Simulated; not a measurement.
An input:

```yaml
crystal:
  lattice:
    - [0.0, 3.5270443412, 3.5270443412]
    - [3.5270443412, 0.0, 3.5270443412]
    - [3.5270443412, 3.5270443412, 0.0]
  atoms:
    - { symbol: Sb, position: [0.125, 0.125, 0.125] }
    - { symbol: Sb, position: [0.875, 0.875, 0.875] }
hamiltonian:
  xc: revpbe
  pseudopotentials:
    kind: paw
    paw:
      Sb: "pseudopotentials/Sb.paw"
basis:
  ecutwfc: 420
  fft_grid_basis: typed
kpoints:
  mp_grid: { grid: [13, 13, 13], shift: [0, 0, 0] }
magnetization:
  spin_polarized: false
scf:
  occupations: { method: fermi_dirac, width: 0.1 }
```

and its output:

```
Engine: dft, x86_64-unknown-linux-gnu
Pseudopotentials: kind: paw
Pseudopotential: Sb, paw, valence charge 15, recommended cutoff 420 eV (normal) 
Functional definition: revPBE
  parameter kappa = 1.245
  parameter beta = 0.06672455060314922
  exchange = pbe_x(kappa = kappa, mu = beta*pi^2/3)
  correlation = pbe_c(beta = beta)
Crystal: 2 atoms, lattice volume = 87.753 Å³
Basis set: ecut = 420 eV, 1687 PW (Γ)
Bands: 19, of which v1, the nominal top of the filled ones, is band 15 counted from 1 (14 counted from 0)
Symmetry: 48 space group operations
Space group: Fd-3m (ITA 227), of the structure as read, at distance tolerance 4.4e-5 Å
k-points: 84 of 2197
Non-local potential: Sb, projectors of the file, l = 0: 2, l = 1: 2, l = 2: 2, l = 3: 2
PAW form: soft (Blöchl's): semilocal exchange-correlation on the pseudo side does not see the compensation charge
PAW frozen core: Sb, regenerated for the run's functional, and the local potential with it (the file was generated under x = pbe(κ = 0.804, μ = 0.2195149727645171), c = pbe(β = 0.06672455060314922))
PAW one-centre angular grid: Sb, 590 points (default); XC on 64 Gauss nodes
Initial density: superposition of atomic densities (neutral atoms: chi_scale 0, normalization atom), corrected by the library's trained network
Initial wavefunctions: pseudopotential atomic-orbital guess
Functional: x = revpbe(κ = 1.245, μ = 0.2195149727645171), c = pbe(β = 0.06672455060314922)
SCF iter   1: F=—  HF=-12980.842861 eV  |F-HF|=—  |Δ(HF+E_count)|=         —  Δρ=1.81e-3  dr2=2.84e-3  ethr=1.77e-3  ⟨swp⟩=6.3  Hψ=8250  notcnv=0
SCF iter   2: F=—  HF=-12980.841609 eV  |F-HF|=—  |Δ(HF+E_count)|=   1.25e-3  Δρ=7.29e-4  dr2=1.02e-3  ethr=9.47e-6  ⟨swp⟩=2.0  Hψ=3552  notcnv=0
SCF iter   3: F=—  HF=-12980.842008 eV  |F-HF|=—  |Δ(HF+E_count)|=   4.00e-4  Δρ=4.31e-4  dr2=4.72e-4  ethr=3.41e-6  ⟨swp⟩=1.9  Hψ=1814  notcnv=0
SCF iter   4: F=—  HF=-12980.842084 eV  |F-HF|=—  |Δ(HF+E_count)|=   7.63e-5  Δρ=1.50e-4  dr2=3.41e-5  ethr=1.57e-6  ⟨swp⟩=2.0  Hψ=2036  notcnv=0
SCF iter   5: F=—  HF=-12980.842219 eV  |F-HF|=—  |Δ(HF+E_count)|=   1.34e-4  Δρ=4.66e-5  dr2=2.72e-6  ethr=1.14e-7  ⟨swp⟩=2.0  Hψ=2076  notcnv=0
SCF iter   6: F=—  HF=-12980.842248 eV  |F-HF|=—  |Δ(HF+E_count)|=   2.91e-5  Δρ=1.19e-5  dr2=1.44e-7  ethr=9.08e-9  ⟨swp⟩=2.7  Hψ=2151  notcnv=0
SCF iter   7: F=-12980.842250 eV  HF=-12980.842250 eV  |F-HF|=3.48e-8  |Δ(HF+E_count)|=   2.08e-6  Δρ=1.91e-6  dr2=3.36e-9  ethr=3.33e-10  ⟨swp⟩=3.0  Hψ=3589  notcnv=0
SCF 1 converged in 7 iterations: F = -12980.842250 eV  dr2 = 3.36e-9
SCF converged after 7 iterations
Free energy (F): -12980.842250 eV
Harris-Foulkes:  -12980.842250 eV  (|F-HF|=3.48e-8)
Internal energy: -12980.805427 eV  (E = F + TS)
E sigma→0 (E₀):  -12980.823839 eV
Entropy (-TS):   -0.036822 eV (-18.411 meV/atom)
Fermi energy:    5.675979 eV
--- Per-component energies (eV) ---
  E_band       = -462.242664
  E_kinetic    = 410.660381
  E_local      = -3985.129775  (includes V_loc(G=0)·N_el)
  E_nonlocal   = 722.121762
  E_hartree    = 1782.574526
  E_xc         = -275.396999
  E_vxc        = -189.569065  (∫ρ·V_xc dr)
  E_paw        = -9161.482489  (= ΣΔE_a)
  E_vpaw       = -985.476832  (= ΣTr[D̂ρ^β])
  E_aug_tail   = -0.000003  (compensation charges beyond the density's cutoff)
  E_ewald      = -2474.139008
  E_core_change = -0.013823  (= ΣΔE_core)
  E_smearing   = -0.036822  (= −TS)
  E_closure    = -0.000000  (closes the sum)
  Σ components = -12980.842250   (vs F -12980.842250, Δ=0.00e0)
```

The run behind this (2 atoms in its input) took 1.4 s of wall time on 2 threads (processor not recorded). The program was a development build.
